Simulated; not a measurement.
# PdSb (zincblende): equation of state

The task here is to estimate one member of a computed series from the others.

Program: an electronic-structure code. Level of theory: DFT r²SCAN, scalar-relativistic, plane waves, PAW. These are calculated values, not measurements.

3 further runs of the same task are left out: 2 that didn't finish, 1 set aside as unsound or not needed. Runs told in other sessions of the task aren't counted.

### The starting structure

It takes space group F-43m (No. 216, cubic). The conventional cell has a = 5.956 Å, b = 5.956 Å, c = 5.956 Å, α = 90.00°, β = 90.00°, γ = 90.00°. Around Pd (site symmetry -43m) lie 4 Sb at 2.58 Å. Around Sb (site symmetry -43m) lie 4 Pd at 2.58 Å.

Structure file:

```cif
data_structure
_symmetry_space_group_name_H-M 'P 1'
_symmetry_Int_Tables_number 1
_cell_length_a 4.2113
_cell_length_b 4.2113
_cell_length_c 4.2113
_cell_angle_alpha 60.000
_cell_angle_beta 60.000
_cell_angle_gamma 60.000
_cell_volume 52.81
loop_
_atom_site_label
_atom_site_type_symbol
_atom_site_fract_x
_atom_site_fract_y
_atom_site_fract_z
_atom_site_occupancy
Pd1 Pd 0.00000 0.00000 0.00000 1
Sb1 Sb 0.25000 0.25000 0.25000 1
```

An earlier run at r²SCAN left this cell at 26.406 Å³/atom and 0.01 GPa (10×10×10 mesh).

Volume factors to run: 0.980, 1.020, 0.960, 1.040, 1.070.

Set-up of the first run:

input.yaml reads:

```yaml
crystal:
  lattice:
    - [0.0, 2.9578557364, 2.9578557364]
    - [2.9578557364, 0.0, 2.9578557364]
    - [2.9578557364, 2.9578557364, 0.0]
  atoms:
    - { symbol: Pd, position: [0.0, 0.0, 0.0] }
    - { symbol: Sb, position: [0.25, 0.25, 0.25] }
basis:
  ecutwfc: 500
  ecutrho_ratio: 4
kpoints:
  mp_grid: { grid: [10, 10, 10] }
hamiltonian:
  xc: r2scan
scf:
  occupations: { method: gaussian, width: 0.05 }
output:
  forces: true
  stress: true
  eigenvalues: true
```

On the command line:

```sh
dft run input.yaml --threads 2 --pin off --max-ram 2662MiB --backend cpu --events-out ev --progress --plain --runs-dir out
```

Among the steps run: At 0.980 of the relaxed volume; At 1.020 of the relaxed volume; At 0.960 of the relaxed volume; Scaling the volume by 1.040; Volume × 1.070.

One table of the session follows, with a row left open; its other results are not shown here.

It belongs to the step «Energy and pressure against volume». 

| volume (Å³/atom) | energy (meV/atom) | pressure (GPa) |
| --- | --- | --- |
| 25.350 | 11.60 | 3.65 |
| 25.878 | 2.80 | 1.72 |
| 26.406 | 0.00 | 0.01 |
| 26.934 | ? | ? |
| 27.462 | 9.78 | -2.85 |
| 28.255 | 28.30 | -4.57 |

Estimate the missing values for volume (Å³/atom) = 26.934.

Worked estimate for «energy (meV/atom)». A straight line through the neighbours (26.406, 0.00) and (27.462, 9.78) gives 0.00 + (9.78 − 0.00) × (26.934 − 26.406) / (27.462 − 26.406) = 4.89; a parabola fitted to 4 rows on both sides gives 2.64.

The run gave: energy (meV/atom): 2.52; pressure (GPa): -1.51. In «energy (meV/atom)» the line misses by +2.37 and the parabola by +0.12.

Run times: 6 of the runs behind this (r2SCAN single point; inputs of 2 atoms) took 4.8 to 33 s of wall time each (median 5.5 s), on 2 threads of Arm Neoverse V2. The hosts were shared, so the times are rough. The program was a development build.
